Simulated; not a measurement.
Mg, single run

The command:

```bash
dft run input.yaml --threads 1 --pin off --max-ram 2560MiB --backend cpu --events-out ev --progress --plain --runs-dir out
```

Input:

```yaml
crystal:
  lattice:
    - [0.0, 2.085328, 2.085328]
    - [2.085328, 0.0, 2.085328]
    - [2.085328, 2.085328, 0.0]
  atoms:
    - { symbol: Mg, position: [0.0, 0.0, 0.0], spin: 2.0 }
  symmetry: { tolerance: 0.0003 }
kpoints:
  mp_grid: { grid: [7, 7, 7], shift: [0, 0, 0] }
scf:
  occupations: { method: methfessel_paxton, width: 0.0166 }
  max_iter: 50
hamiltonian:
  pseudopotentials: { kind: paw }
  xc: r2scan
basis:
  ecutwfc: 500
output:
  forces: true
  stress: true
  eigenvalues: true
```

Origin of the cell: a known structure type with other elements, at an estimated volume, so it need not be a known compound.

Output:

```
Error: inconsistent input (magnetization.spin_polarized): false but per-atom `spin:`, `per_species`, `initial_magnetization`, `magnetic_field`, or `spin_locking` is set
```

**Question.** Why did it fail?

**Answer.** It holds a moment without spin polarisation: `magnetization` left out; `crystal.atoms[0].spin` typed as 2.0. The program refused the input.

Cost: the run behind this lasted 0.01 s of wall time on one thread (processor not recorded). The program was a development build.
